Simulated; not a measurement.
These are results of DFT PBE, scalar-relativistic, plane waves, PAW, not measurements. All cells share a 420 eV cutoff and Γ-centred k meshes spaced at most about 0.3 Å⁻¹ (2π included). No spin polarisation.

Each guess is relaxed in cell and atoms at zero pressure, on a coarse mesh first where it starts far from rest and then on a converged one. The steps can't lower the symmetry of the start, but it can rise. Energies are static (0 K, no zero-point motion).

Two unrelaxed guesses for SnPb3O4:

A.

```
Sn Pb O
1.0
     3.96304    0.00000    0.00000
     0.00000    3.96304    0.00000
     0.00000    0.00000   10.01529
Sn Pb O
1 3 4
Direct
  0.50000 0.50000 0.38245
  0.00000 0.00000 0.11755
  0.00000 0.00000 0.61755
  0.50000 0.50000 0.88245
  0.00000 0.50000 0.00000
  0.00000 0.50000 0.50000
  0.50000 0.00000 0.00000
  0.50000 0.00000 0.50000
```

B.

```
Sn Pb O
1.0
    -2.80229    2.80229    5.00764
     2.80229   -2.80229    5.00764
     2.80229    2.80229   -5.00764
Sn Pb O
1 3 4
Direct
  0.86755 0.86755 0.00000
  0.63245 0.13245 0.50000
  0.13245 0.63245 0.50000
  0.36755 0.36755 0.00000
  0.00000 0.00000 0.50000
  0.50000 0.50000 0.50000
  0.00000 0.50000 0.00000
  0.50000 0.00000 0.00000
```

Question: Where do they end, and which end is lower?

Answer: B ends lower, by 13 meV/atom. A: P4mm at 19.7 Å³/atom → P4mm at 21.8 Å³/atom; B: I4mm at 19.7 Å³/atom → I4mm at 21.7 Å³/atom. Counting O atoms around Pb and Sn (those within 1.25 times the shortest such distance or 1.15 times the sum of covalent radii), the end of A and the end of B both have Sn 4, Pb 4. End of A. Conventional cell: a = 4.002 Å, c = 10.913 Å. Sn is surrounded by 4 O at 2.28 Å; Pb on its first site has 4 O at 2.35 Å; O on its first site has 4 Pb at 2.33–2.35 Å and 4 O at 2.83 Å; 3 more sites not described. End of B. Conventional cell: a = 5.661 Å, c = 10.839 Å. Sn is surrounded by 4 O at 2.23 Å; Pb on a site of symmetry 2mm has 4 O at 2.36 Å; around O lie 1 Sn at 2.23 Å, 3 Pb at 2.36–2.37 Å and 4 O at 2.77–2.89 Å; 1 more site not described.

Shaken at random and relaxed again, the end of A came back. Shaken at random and relaxed again, the end of B came back. No dispersion correction is applied, so the spacing and binding between layers, chains or molecules are poorly described (I4mm, P4mm), and this can change margins and order among such cells. These runs have no spin–orbit coupling, which can matter for Pb.
